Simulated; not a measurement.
A trial cell of In3Sb2As, before relaxation:

```xyz
6
Lattice="3.2613 -4.1095 0.0000 3.2613 4.1095 0.0000 0.0000 0.0000 6.6449" Properties=species:S:1:pos:R:3 pbc="T T T"
In    3.2613    2.5316    3.3135
In    3.2613   -2.5316    3.3135
In    0.0000    0.0000    4.9898
Sb    1.6306    2.0547    1.2722
Sb    1.6306   -2.0547    1.2722
As    3.2613    0.0000    5.3931
```

Theory: DFT PBE, scalar-relativistic, plane waves, PAW. Cutoff 420 eV, Gaussian smearing, Γ-centred meshes. Cell and atoms relax first on a coarse mesh, the cell is then made exact in the group found at 0.06 to 0.08 Å, and last on a converged mesh; the steps can't lower the symmetry of their start. No spin polarisation.

A guess keeps its type if space group and coordination stay and the shape of the cell changes little (axis ratios within about 15 %, angles within 6°); the volume may change.

Question: Will the relaxed cell still be of the starting type?

Answer: It doesn't keep its type. The symmetry stays Cmm2 (No. 35). The volume per atom shrinks by 3.3 %, from 29.7 to 28.7 Å³. The shortest distance goes from 2.30 Å (In–In) to 2.67 Å (In–As). Counting neighbours within 15 % of an atom's shortest distance, the start has As 8, In 1/2, Sb 2 and the end As 2, In 2/10, Sb 8. In detail, at the end around In on a site of symmetry m lie 1 As at 2.67 Å, 1 In at 2.87 Å, 2 Sb at 3.10 Å and 3 In at 3.24–3.30 Å; around Sb lie 2 In at 3.10 Å, 4 Sb at 3.22 Å and 2 In at 3.52 Å; As is surrounded by 2 In at 2.67 Å and 4 In at 3.37 Å; 1 more site not described.

```
In Sb As
1.0
     3.21917   -3.22165    0.00000
     3.21917    3.22165    0.00000
     0.00000    0.00000    8.30218
In Sb As
3 2 1
Direct
  0.77734 0.22266 0.50292
  0.22266 0.77734 0.50292
  0.00000 0.00000 0.14433
  0.50000 0.00000 0.82176
  0.00000 0.50000 0.82176
  0.50000 0.50000 0.26357
```

The last run used an 8×8×4 mesh (in the run's order of axes) for its 6-atom cell and Gaussian smearing of 0.10 eV. Spin–orbit coupling, which can matter for Sb, is left out. A structure relaxed within its symmetry needn't be a true minimum. Another cell of the same search, in P1, lies 118 meV/atom lower, so this cell isn't the stable form at this level.

In counts of neighbours, a slash parts the counts of unlike sites.

Run times: 4 of the runs behind this (PBE cell relaxation; inputs of 6 atoms) needed 72 s to 7 min of wall time each, on 1 to 4 threads of Arm Neoverse V1. Launch command of the longest: `dft run input.yaml --threads 1 --pin off --max-ram 2560MiB --backend cpu --events-out ev --progress --plain --runs-dir out`. The hosts were shared with other jobs. The program was a development build.
